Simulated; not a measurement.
**Al started at a second open point in corundum Al2O3, 121 atoms, charge +1**

All numbers come from an electronic-structure code (PAW, plane waves, no spin–orbit coupling) at the single k point (¼, ¼, ¼) without its symmetry partners. The atoms were relaxed with PBEsol in a fixed cell; other functionals are single points on those atoms unless said otherwise. The valence top and gap of the host come from its small cell on a dense mesh, with the band extrema sought between the mesh points, lined up by the mean potential, PBEsol gap 6.03 eV, HSE06 gap 7.99 eV. The charge correction uses an assumed dielectric constant of 10.

Cell: a = 9.548 Å, b = 9.548 Å, c = 13.014 Å, α = 90.00°, β = 90.00°, γ = 120.00°.

Nearest atoms after relaxation, from the placed atom (for vacancies from the middle of the vacant sites): O at 1.92 Å, O at 1.99 Å, O at 2.01 Å, O at 2.05 Å, O at 2.06 Å, Al at 2.18 Å, O at 2.28 Å, Al at 2.42 Å.

Chemical potentials μ are those of reference phases of the elements at zero temperature by the same functional (the usual solids, diamond for C, grey Sn, and the molecules H2, N2, O2, F2, Cl2, Br2 and S8).

| functional | E(defect) − E(host) − Σ nμ + q·E_VBM (eV) | monopole (eV) | alignment (eV) | formation energy at E_F = VBM (eV) | moment (μB) | wall time, shared host |
| --- | --- | --- | --- | --- | --- | --- |
| PBEsol | 4.52 | 0.19 | 0.06 | 4.77 | 0 (no spin) | 4.7 min on 7 threads of Neoverse-V2 (relaxation) |

Problem. Estimate the formation energy and moment that HSE06 gives on these atoms.

Solution. 3.86 eV at E_F = VBM (3.60 eV before the monopole term 0.19 eV and the alignment 0.07 eV), moment 0 (no spin).

HSE06 one-electron levels near the gap (the ten most localised at most), from the host's valence top, not corrected for the charge's images:

| level (eV) | spin | filling | atoms sharing it | element of the atom with most weight |
| --- | --- | --- | --- | --- |
| 5.69 | both | 2.00 | 5.8 | Al |

All elements are taken at their own reference at once; growth conditions shift these energies, within the limits that competing phases set.

One k point and a cell of this size can leave errors of several tenths of an eV in such numbers.
